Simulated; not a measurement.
The calculation used an electronic-structure code, DFT PBE, scalar-relativistic, plane waves, PAW. All cells share a 420 eV cutoff and Γ-centred k meshes spaced about 0.3 Å⁻¹ or finer (0.25 for metals, 2π included). No spin polarisation in the final relaxations.

These are static total energies at zero pressure. All come from trial cells, and lower structures may exist.

Question: Order these relaxed structures of ZrHgSb₃S₃ by energy, lowest first, with the energy over the lowest of them.
A.

```cif
data_structure
_symmetry_space_group_name_H-M 'C2/m'
_symmetry_Int_Tables_number 12
_cell_length_a 6.1991
_cell_length_b 12.7512
_cell_length_c 5.5330
_cell_angle_alpha 90.000
_cell_angle_beta 113.705
_cell_angle_gamma 90.000
_cell_volume 400.46
loop_
_atom_site_label
_atom_site_type_symbol
_atom_site_symmetry_multiplicity
_atom_site_Wyckoff_symbol
_atom_site_fract_x
_atom_site_fract_y
_atom_site_fract_z
_atom_site_occupancy
Zr1 Zr 2 a 0.00000 0.00000 0.00000 1
Hg1 Hg 2 d 0.50000 0.00000 0.50000 1
Sb1 Sb 4 f 0.25000 0.25000 0.50000 1
Sb2 Sb 2 b 0.50000 0.00000 0.00000 1
S1 S 4 g 0.50000 0.30659 0.00000 1
S2 S 2 c 0.00000 0.00000 0.50000 1
```

B.

```cif
data_structure
_symmetry_space_group_name_H-M 'Cmm2'
_symmetry_Int_Tables_number 35
_cell_length_a 6.3828
_cell_length_b 8.0489
_cell_length_c 8.7383
_cell_angle_alpha 90.000
_cell_angle_beta 90.000
_cell_angle_gamma 90.000
_cell_volume 448.92
loop_
_atom_site_label
_atom_site_type_symbol
_atom_site_symmetry_multiplicity
_atom_site_Wyckoff_symbol
_atom_site_fract_x
_atom_site_fract_y
_atom_site_fract_z
_atom_site_occupancy
Zr1 Zr 2 a 0.00000 0.00000 0.35126 1
Hg1 Hg 2 b 0.50000 0.00000 0.84674 1
Sb1 Sb 4 e 0.50000 0.71250 0.05133 1
Sb2 Sb 2 b 0.50000 0.00000 0.35442 1
S1 S 4 e 0.50000 0.73383 0.51814 1
S2 S 2 a 0.00000 0.00000 0.84463 1
```

C.

```cif
data_structure
_symmetry_space_group_name_H-M 'R3m:H'
_symmetry_Int_Tables_number 160
_cell_length_a 7.5433
_cell_length_b 7.5433
_cell_length_c 23.7830
_cell_angle_alpha 90.000
_cell_angle_beta 90.000
_cell_angle_gamma 120.000
_cell_volume 1171.98
loop_
_atom_site_label
_atom_site_type_symbol
_atom_site_symmetry_multiplicity
_atom_site_Wyckoff_symbol
_atom_site_fract_x
_atom_site_fract_y
_atom_site_fract_z
_atom_site_occupancy
Zr1 Zr 3 a 0.33333 0.66667 0.25436 1
Hg1 Hg 3 a 0.66667 0.33333 0.04996 1
Sb1 Sb 9 b 0.53616 0.46384 0.17582 1
S1 S 9 b 0.51252 0.48748 0.27917 1
```

D.

```cif
data_structure
_symmetry_space_group_name_H-M 'Immm'
_symmetry_Int_Tables_number 71
_cell_length_a 5.4887
_cell_length_b 6.1453
_cell_length_c 11.9700
_cell_angle_alpha 90.000
_cell_angle_beta 90.000
_cell_angle_gamma 90.000
_cell_volume 403.74
loop_
_atom_site_label
_atom_site_type_symbol
_atom_site_symmetry_multiplicity
_atom_site_Wyckoff_symbol
_atom_site_fract_x
_atom_site_fract_y
_atom_site_fract_z
_atom_site_occupancy
Zr1 Zr 2 b 0.50000 0.00000 0.00000 1
Hg1 Hg 2 d 0.00000 0.50000 0.00000 1
Sb1 Sb 4 i 0.00000 0.00000 0.75614 1
Sb2 Sb 2 c 0.50000 0.50000 0.00000 1
S1 S 4 j 0.00000 0.50000 0.71751 1
S2 S 2 a 0.00000 0.00000 0.00000 1
```

Answer: C (0 meV/atom), D (17 meV/atom), B (84 meV/atom), A (120 meV/atom). Forms: C R3m; D Immm; B Cmm2; A C2/m. C holds Sb–Sb units of three or more atoms (shortest 2.95 Å) (bonds between like non-metal atoms; other contacts aren't counted).

Weakly bound directions are ill-defined at this level, which has no dispersion term (Cmm2), and this can change margins and order among such cells. Spin–orbit coupling, which can matter for Hg and Sb, is left out. In R3m, Immm, Cmm2, C2/m an odd number of electrons in the primitive cell allows no gap without spin; a larger cell or a magnetic state could open one. Cells relaxed within their symmetry can be saddle points. Some types were kept out of the candidates beforehand, so the set may lack a known form.

Cost: 8 of the runs behind this (inputs of 8 atoms; 1 unconverged or failed) lasted 2.2 to 11 min of wall time each (median 4.6 min), on one thread of Arm Neoverse V1. Launch command: `dft run input.yaml --threads 1 --pin off --max-ram 2560MiB --backend cpu --events-out ev --progress --plain --runs-dir out`. The hosts were shared, so the times are rough. The program was a development build.
